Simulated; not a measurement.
# Cd, settings compared

input.yaml:

```yaml
crystal:
  lattice:
    - [1.87939131, 3.24250258, 0.01104429]
    - [-1.89745187, 3.25292965, 0.00994198]
    - [0.00179012, 0.01967318, 6.11356861]
  atoms:
    - { symbol: Cd, position: [0.385268, 0.126578, 0.180523] }
    - { symbol: Cd, position: [0.625153, 0.723408, 0.839916] }
kpoints:
  mp_grid: { grid: [6, 6, 3], shift: [0.0, 0.0, 0.0] }
magnetization:
  spin_polarized: false
scf:
  occupations: { method: fermi_dirac, width: 0.0798 }
hamiltonian:
  pseudopotentials: { kind: paw }
  xc: r2scan
basis:
  ecutwfc: 500
output:
  forces: true
  stress: true
  eigenvalues: true
```

Launch command:

```bash
dft run input.yaml --threads 1 --pin off --max-ram 2560MiB --backend cpu --events-out ev --progress --plain --runs-dir out
```

Origin of the cell: a known structure type with other elements, at an estimated volume, so it need not be a known compound.

Output of this run (shortened):

```
Pseudopotentials: kind: paw
Pseudopotential: Cd, paw, valence charge 20, recommended cutoff 500 eV (meta_gga), Cd.paw
Functional definition: r2SCAN
  exchange = r2scan_x(k0 = k0, k1 = k1, a1 = a1)
  correlation = r2scan_c
Crystal: 2 atoms, lattice volume = 74.988 Å³
Basis set: ecut = 500 eV, 1879 PW (Γ), exchange–correlation on 120×120×180 points (64 copies of the dense FFT grid, shifted against one another)
Bands: 24, of which v1, the nominal top of the filled ones, is band 20 counted from 1 (19 counted from 0)
Symmetry: 2 space group operations
Space group: P-1 (ITA 2), of the structure as read, at distance tolerance 4.2e-5 Å
k-points: 56 of 108
[… 3 lines left out …]
Initial density: superposition of atomic densities (neutral atoms: chi_scale 0, normalization atom), corrected by the library's trained network
Functional: x = r2scan, c = r2scan; τ floored in thin density (d = 2e-4 eV/Å³)
SCF iter   1: F=—  HF=-16534.792428 eV  Δρ=5.42e-3  dr2=2.48e-2  dr2_τ=5.79e-3
SCF iter   2: F=—  HF=-16534.803037 eV  Δρ=4.37e-3  dr2=1.08e-2  dr2_τ=7.07e-4
SCF iter   3: F=—  HF=-16534.801040 eV  Δρ=1.35e-3  dr2=1.44e-3  dr2_τ=4.86e-5
SCF iter   4: F=—  HF=-16534.801088 eV  Δρ=3.23e-4  dr2=1.38e-4  dr2_τ=4.21e-6
SCF iter   5: F=—  HF=-16534.801204 eV  Δρ=1.81e-4  dr2=2.34e-5  dr2_τ=2.63e-6
SCF iter   6: F=—  HF=-16534.801212 eV  Δρ=2.20e-5  dr2=4.71e-7  dr2_τ=3.42e-8
SCF iter   7: F=—  HF=-16534.801212 eV  Δρ=1.17e-5  dr2=1.34e-7  dr2_τ=1.15e-8
SCF iter   8: F=-16534.801212 eV  HF=-16534.801212 eV  Δρ=3.30e-6  dr2=2.02e-8  dr2_τ=7.33e-10
SCF 1 converged in 8 iterations: F = -16534.801212 eV  dr2 = 2.02e-8
SCF converged after 8 iterations
Free energy (F): -16534.801212 eV
Harris-Foulkes:  -16534.801212 eV  (|F-HF|=1.33e-9)
Internal energy: -16534.779062 eV  (E = F + TS)
E sigma→0 (E₀):  -16534.790137 eV
Entropy (-TS):   -0.022150 eV (-11.075 meV/atom)
Fermi energy:    6.685688 eV
--- Per-component energies (eV) ---
  E_band       = -1136.215092
  E_kinetic    = 1011.741794
  E_local      = -8484.243488  (includes V_loc(G=0)·N_el)
  E_nonlocal   = 65.388684
  E_hartree    = 3923.531972
  E_xc         = -335.442750
  E_vxc        = -491.633912  (∫ρ·V_xc dr)
  E_paw        = -8210.327280  (= ΣΔE_a)
  E_vpaw       = -1120.323493  (= ΣTr[D̂ρ^β])
  E_aug_tail   = 0.000012  (compensation charges beyond the density's cutoff)
  E_vtau       = 35.796310  (kinetic-family band-sum trace: ∫τ·v_τ [+ j·A + Jᵃ·Aᵃ] dr)
  E_ewald      = -4504.298465
  E_core_change = -1.129541  (= ΣΔE_core)
  E_smearing   = -0.022150  (= −TS)
  Σ components = -16534.801212   (vs F -16534.801212, Δ=0.00e0)
--- Forces (eV/Å), atoms counted from 1 ---
  atom   1  Cd    -1.243354     0.556113     1.894512
  atom   2  Cd     1.243354    -0.556113    -1.894512
  max |Σ_I F_I| component: 0.00e0 eV/Å
--- Stress (GPa, compression-positive) ---
        0.202048      -1.452072      -5.787670
       -1.452072      -2.682295       2.637937
       -5.787669       2.637937       6.364142
  P = ⅓ Tr σ = 1.2946 GPa (12.946 kbar)
```

The same input was run again with these changes:

1. `crystal.symmetry` default → { detect: false }
2. `kpoints.mp_grid.shift` [0.0, 0.0, 0.0] → [0.5, 0.5, 0.5]; `scf.eigensolver.kind` default → davidson
3. `kpoints.mp_grid.grid` [6, 6, 3] → [2, 2, 1]
4. `scf.occupations` { method: fermi_dirac, width: 0.0798 } → { method: fermi_dirac, width: 1.0 }; `scf.max_iter` default → 80

```tsv
run	end	SCF iterations	P (GPa)	max force component (eV/Å)	moment (μB)	ΔE(σ→0) (meV/atom)
base	converged	8	1.29	1.895	–	0
1	converged	8	1.29	1.895	–	0.00
2	converged	7	0.35	1.911	–	-49.44
3	converged	8	-0.66	1.386	–	-144.10
4	converged	7	1.43	1.893	–	-40.71
```

Energies are compared only where functional, datasets, charge and starting cell are the same.

Not properties of the system: run 3 (too coarse or loose: `kpoints.mp_grid.grid` = [2, 2, 1]), run 4 (a smearing of electronvolts).

Caveats of the base run: the k mesh is coarse if the cell is a metal.

Run 4: wide smearing.

Time of the base run: 14 s of wall time on 1 CPU thread(s) of a shared host, from the program's own first density.
